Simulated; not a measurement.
## Al6FeCo5: stable or not

The structure comes from a generated guess, relaxed at this level; another structure or a mixture of phases may lie lower.

Level of theory: DFT PBE, scalar-relativistic, plane waves, PAW. The final run on the 12-atom cell used 420 eV, a Γ-centred 10×10×6 mesh, 0.10 eV smearing and no spin polarisation.

```cif
data_structure
_symmetry_space_group_name_H-M 'P 1'
_symmetry_Int_Tables_number 1
_cell_length_a 4.0367
_cell_length_b 4.0367
_cell_length_c 8.5545
_cell_angle_alpha 90.000
_cell_angle_beta 90.000
_cell_angle_gamma 90.000
_cell_volume 139.39
loop_
_atom_site_label
_atom_site_type_symbol
_atom_site_fract_x
_atom_site_fract_y
_atom_site_fract_z
_atom_site_occupancy
Al1 Al 0.50000 0.00000 0.00000 1
Al2 Al 0.50000 0.00000 0.33564 1
Al3 Al 0.50000 0.00000 0.66436 1
Al4 Al 0.00000 0.50000 0.00000 1
Al5 Al 0.00000 0.50000 0.33564 1
Al6 Al 0.00000 0.50000 0.66436 1
Fe1 Fe 0.50000 0.50000 0.50000 1
Co1 Co 0.50000 0.50000 0.16585 1
Co2 Co 0.50000 0.50000 0.83415 1
Co3 Co 0.00000 0.00000 0.16592 1
Co4 Co 0.00000 0.00000 0.50000 1
Co5 Co 0.00000 0.00000 0.83408 1
```

Formation energies are uncorrected and refer to the elements' standard structures at the same level.

Question: These tests were run: energy against the elements; random kick, then relaxation without symmetry; phonons on a 2×2×1 q mesh; elastic tensor. What do they show?

Answer:

| test | result |
| --- | --- |
| energy against the elements | −0.56 eV/atom |
| random kick, then relaxation without symmetry | returns |
| phonons on a 2×2×1 q mesh | no imaginary mode on the mesh |
| elastic tensor | least eigenvalue 87 GPa |

It fails none of these tests. Whether a mixture of other phases lies lower isn't tested here.

Trial moments died out on the coarse mesh, so the last step has no spin; another magnetic start might hold. The kick test ran on a coarse mesh. The run for the phonons used a 10×10×6 k mesh and Fermi–Dirac smearing of 0.15 eV. The run for the elastic tensor used a 10×10×6 k mesh and Fermi–Dirac smearing of 0.15 eV.

Wall time of the runs, where recorded: PBE single point (12 atoms), 48 s; PBE cell relaxation (2 runs, 12 atoms), 43 to 88 s each; PBE elastic-constant run (12 atoms), 12 min; PBE phonon run, 37 min. They ran on 4 threads of AMD EPYC 7B13 (Zen 3). Launch command: `dft run input.yaml --threads 4 --pin off --max-ram 8192MiB --backend cpu --events-out ev --progress --plain --runs-dir out`. This isn't a like-for-like benchmark. The hosts were shared with other jobs. The program was a development build.
